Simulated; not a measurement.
ScMo₃: from a trial structure to a relaxed crystal

Level of theory: DFT PBE, scalar-relativistic, plane waves, PAW. Cutoff 420 eV, Γ-centred k mesh, Gaussian smearing, no spin polarisation in the final step.

The start puts ScMo₃ on the Cu3Au (L1_2) structure type (Pm-3m, No. 221), with Sc in place of Au, Mo in place of Cu, at a guessed volume.

```yaml
crystal:
  lattice:
    - [3.95894, 0.00000, 0.00000]
    - [0.00000, 3.95894, 0.00000]
    - [0.00000, 0.00000, 3.95894]
  atoms:
    - { symbol: Sc, position: [0.00000, 0.00000, 0.00000] }
    - { symbol: Mo, position: [0.00000, 0.50000, 0.50000] }
    - { symbol: Mo, position: [0.50000, 0.00000, 0.50000] }
    - { symbol: Mo, position: [0.50000, 0.50000, 0.00000] }
```

Cell and atoms relax at zero pressure; the relaxation can't lower the symmetry of the start. After a coarse first stage the cell is made exact in the group found at 0.06 Å.

The zero of energy is the elements' standard structures at the same level; no fitted shifts are applied.

(1) Which crystal results?

(2) What are its volume, energy, density and gap?

## Answers

(1) It keeps Pm-3m (No. 221). The result has the Cu3Au (L1_2) structure. Conventional cell: a = 4.095 Å. Around Sc lie 12 Mo at 2.90 Å; Mo is coordinated by 4 Sc at 2.90 Å and 8 Mo at 2.90 Å.

```cif
data_structure
_symmetry_space_group_name_H-M 'Pm-3m'
_symmetry_Int_Tables_number 221
_cell_length_a 4.0949
_cell_length_b 4.0949
_cell_length_c 4.0949
_cell_angle_alpha 90.000
_cell_angle_beta 90.000
_cell_angle_gamma 90.000
_cell_volume 68.67
loop_
_atom_site_label
_atom_site_type_symbol
_atom_site_symmetry_multiplicity
_atom_site_Wyckoff_symbol
_atom_site_fract_x
_atom_site_fract_y
_atom_site_fract_z
_atom_site_occupancy
Sc1 Sc 1 a 0.00000 0.00000 0.00000 1
Mo1 Mo 3 c 0.00000 0.50000 0.50000 1
```

(2) The volume per atom is 17.17 Å³ and the density is 8.05 g/cm³. The energy over the elements is 0.49 eV/atom and the gap on the 12×12×12 mesh is 0 eV (a metal).

The final run used a 12×12×12 mesh on its 4-atom cell and 0.10 eV smearing. For metals, differences of a few meV/atom aren't resolved. A later test with randomly moved atoms lowered the energy by 317 meV/atom on a coarse mesh, so it isn't stable against such moves and is likely a saddle point held by symmetry.

Cost: 6 runs of about 19 core-minutes in all, on Arm Neoverse V1 (shared hosts).